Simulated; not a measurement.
How far is this Cd4Se3S from the hull?

Level of theory: DFT PBE, scalar-relativistic, plane waves, PAW. Settings: cutoff 420 eV, Γ-centred meshes spaced at most about 0.3 Å⁻¹ (2π included), Gaussian smearing. No spin polarisation.

Formation energies are uncorrected and refer to the elements' standard structures at the same level.

All energies are static (0 K, no zero-point motion). The reference forms of S and Se are held partly by dispersion forces, which this level lacks.

The competitors are the elements and 5 reference phases of this chemical system (from databases or known types: Cd2SeS, CdS, CdS2, CdSe, CdSe2), relaxed at the same level; other known phases may be missing.

The candidate was reached from: Se and S ordered on zinc blende sites.

Space group I-42m (No. 121). a = 6.129 Å, b = 6.129 Å, c = 12.251 Å, α = 90.00°, β = 90.00°, γ = 90.00°
```csv
atom,site,symmetry,x,y,z
Cd,8i,..m,0.7426,0.7426,0.3780
Se,2b,-42m,0.5000,0.5000,0.0000
Se,4d,-4..,0.5000,0.0000,0.2500
S,2a,-42m,0.0000,0.0000,0.0000
```

Q: Where does it stand against these competitors?

A: Too close to call. Its formation energy is -0.636 eV/atom. The lowest competing mixture at this composition is this:

```csv
phase,space group,source,share of atoms,ΔE_f (eV/atom)
CdS,P6_3mc (No. 186),COD,0.2500,-0.660
CdSe,F-43m (No. 216),Materials Project,0.7500,-0.633
```

The mixture lies at -0.640 eV/atom, and the candidate lies level with it within the noise. The candidate matches no cell in the subsets of the Crystallography Open Database and the Materials Project at hand.
